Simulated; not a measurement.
Theory: DFT PBE, scalar-relativistic, plane waves, PAW. Settings: cutoff 420 eV, Γ-centred meshes spaced at most about 0.3 Å⁻¹, and about 0.25 Å⁻¹ or finer for metals (2π included), Gaussian smearing. No spin polarisation in the final relaxations.

Each of these unrelaxed guesses is relaxed in cell and atoms within its symmetry. A guess keeps its type if space group and coordination stay and the shape of the cell changes little (axis ratios within about 15 %, angles within 6°); the volume may change.

1. HfTaF2

```
Hf Ta F
1.0
     3.14264    0.00000    0.00000
     0.00000    3.14264    0.00000
     0.00000    0.00000    6.00939
Hf Ta F
1 1 2
Direct
  0.00000 0.00000 0.00000
  0.00000 0.00000 0.50000
  0.50000 0.50000 0.22607
  0.50000 0.50000 0.77393
```

2. AlBN

```
Al B N
1.0
     3.71748    0.00000    0.00000
     0.00000    3.71748    0.00000
     0.00000    0.00000    3.71692
Al B N
1 1 1
Cartesian
  1.8587 1.8587 0.8407
  1.8587 1.8587 1.6407
  0.0000 0.0000 0.6801
```

3. B4Rh3

```
B Rh
1.0
     3.86944    0.00000    0.00000
     0.00000    3.86944    0.00000
     0.00000    0.00000    3.86944
B Rh
4 3
Direct
  0.50000 0.50000 0.50000
  0.50000 0.00000 0.00000
  0.00000 0.50000 0.00000
  0.00000 0.00000 0.50000
  0.50000 0.50000 0.00000
  0.00000 0.50000 0.50000
  0.50000 0.00000 0.50000
```

4. ScTeI

```
Sc Te I
1.0
     4.94852    0.00000    0.00000
     0.00000    4.94852    0.00000
     0.00000    0.00000    8.01978
Sc Te I
2 2 2
Direct
  0.00000 0.00000 0.00000
  0.50000 0.50000 0.00000
  0.50000 0.00000 0.65000
  0.00000 0.50000 0.35000
  0.50000 0.00000 0.21000
  0.00000 0.50000 0.79000
```

Problem. Which guesses survive the relaxation?

Solution. Guess 3 keeps its type.

```
guess  kept  start group  end group  V start (Å³/atom)  V end  b/a and c/a, end over start  nearest neighbours start  nearest neighbours end
    1    no       P4/mmm     P4/mmm               14.8   19.0                   1.00, 1.91          F 9, Hf 8, Ta 14         F 5, Hf 8, Ta 4
    2    no         P4mm     P4/mmm               17.1   12.6                            -            Al 1, B 1, N 8          Al 4, B 6, N 4
    3   yes        Pm-3m      Pm-3m                8.3   11.6                   1.00, 1.00               B 4/6, Rh 6             B 4/6, Rh 6
    4    no       P4/nmm     P4/nmm               32.7   38.0                   1.00, 1.03           I 4, Sc 4, Te 9         I 9, Sc 4, Te 4
```

Neighbours count within 15 % of an atom's shortest distance; end groups are read at 0.02 Å (0.05 Å in metals).

No dispersion correction is applied, so the spacing and binding between layers, chains or molecules are poorly described (HfTaF2 P4/mmm, AlBN P4/mmm, ScTeI P4/nmm). Spin–orbit coupling, which can matter for Hf, I, Ta and Te, is left out. In HfTaF2 P4/mmm, AlBN P4/mmm an odd number of electrons in the primitive cell allows no gap without spin; a larger cell or a magnetic state could open one. A magnetic state wasn't ruled out in cells without spin, among them AlBN P4/mmm, B4Rh3 Pm-3m. Cells relaxed within their symmetry can be saddle points.

In counts of neighbours, a slash parts the counts of unlike sites.

Cost: 4 of the runs behind this (PBE cell relaxation; inputs of 3 to 7 atoms) took 51 s to 7.4 min of wall time each, on one thread of Arm Neoverse N1 or Arm Neoverse V2. Launch command of the longest: `dft run input.yaml --threads 1 --pin off --max-ram 2048MiB --backend cpu --events-out ev --progress --plain --runs-dir out`. The hosts were shared with other jobs. The program was a development build.
